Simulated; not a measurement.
# LuBi: the change of energy less free atoms and pressure with volume scale

Results calculated with an electronic-structure code, not measured. Periodic Kohn-Sham DFT of a crystal at fixed atoms, scaled to volume_scale times the given cell; pressure positive in compression, energy less spherical unpolarised free atoms, largest_vzz the field gradient of largest size among the nuclei.

The cell before it is scaled or strained (space group Fm-3m, No. 225):
```
CELL_PARAMETERS angstrom
0.00000 3.11770 3.11770
3.11770 0.00000 3.11770
3.11770 3.11770 0.00000
ATOMIC_POSITIONS crystal
Lu 0.00000 0.00000 0.00000
Bi 0.50000 0.50000 0.50000
```

Settings of every row: method all-electron LAPW; functional PBE; relativity scalar; k mesh 10x10x10; filling fermi-dirac; smearing width 0.08 eV; basis error target 0.5 meV/atom; nucleus gaussian.

Atom start moment: 0 on all atoms.

Limits: no spin-orbit coupling on heavy atoms; the cell comes from a prototype or a list of computed structures and needn't be the stable phase.

| row | volume scale | V (Å³/atom) | energy less free atoms (eV/atom) | pressure (GPa) |
| --- | --- | --- | --- | --- |
| 1 | 0.9405 | 28.501 | -4.8821 | 3.824 |
| 2 | 0.97 | 29.395 | -4.8976 | 1.777 |
| 3 | 1 | 30.303 | ? | ? |
| 4 | 1.03 | 31.213 | -4.898 | -1.526 |
| 5 | 1.06 | 32.122 | -4.8856 | -2.827 |

Question: what energy less free atoms and pressure should row 3 give?

Worked fit of energy less free atoms. Take u = (V_r/V)^(2/3) − 1 with V_r = 30.304 Å³ an atom, which is twice the finite (Eulerian) strain; such expansions in the strain, on which the Birch-Murnaghan equation of state is built, carry the rest volume and the bulk modulus. The shown rows have u = 0.04174, 0.02051, -0.01951, -0.0381. Least squares give energy less free atoms = −4.90248 + 0.0008 × u + 11.664 × u² eV/atom; a straight line predicts inner rows, each left out in turn, worse (root mean square 0.011 against 0.00012 eV/atom). The rows lie off it by 0.0000, 0.0000, 0.0001, 0.0000. Its lowest point lies at u = -0.0000, or V = 30.31 Å³ an atom, and the curvature there gives the bulk modulus at fixed shape and fractions, B = (4/9)(1 + u)² E″(u)/V = 54.8 GPa. The withheld row has u = 2e-05, so the fit gives −4.90248 + 0.0008 × (2e-05) + 11.664 × (2e-05)² = -4.9025 eV/atom.

The calculation gave -4.9025 eV/atom. The fit meets it to the printed digit.

Worked fit of pressure. Take u = (V_r/V)^(2/3) − 1 with V_r = 30.304 Å³ an atom, which is twice the finite (Eulerian) strain; such expansions in the strain, on which the Birch-Murnaghan equation of state is built, carry the rest volume and the bulk modulus. The shown rows have u = 0.04174, 0.02051, -0.01951, -0.0381. Least squares give pressure = −0.0044 + 82.462 × u + 221.03 × u² GPa; a straight line predicts inner rows, each left out in turn, worse (root mean square 0.2 against 0.0075 GPa). The rows lie off it by 0.001, -0.003, 0.003, -0.002. The pressure vanishes at u = 0.0001, or V = 30.3 Å³ an atom, and there the bulk modulus at fixed shape and fractions is B = −V dP/dV = (2/3)(1 + u) dP/du = 55 GPa. The withheld row has u = 2e-05, so the fit gives −0.0044 + 82.462 × (2e-05) + 221.03 × (2e-05)² = -0.003 GPa.

The calculation gave -0.004 GPa. The fit lies 0.001 GPa (25 % of the value, 0.015 % of the column's range) above it, one unit of the last digit.

Timing: 5 timed runs behind this (inputs of 2 atoms) needed 26 to 47 s of wall time each (median 28 s), on one thread of Intel Xeon Platinum 8259CL (Skylake/Cascade Lake). Launch command: `dft run input.yaml --threads 1 --pin off --max-ram 2048MiB --backend cpu --events-out ev --progress --plain --runs-dir out`. The hosts were shared, so the times are rough. The program was a development build.
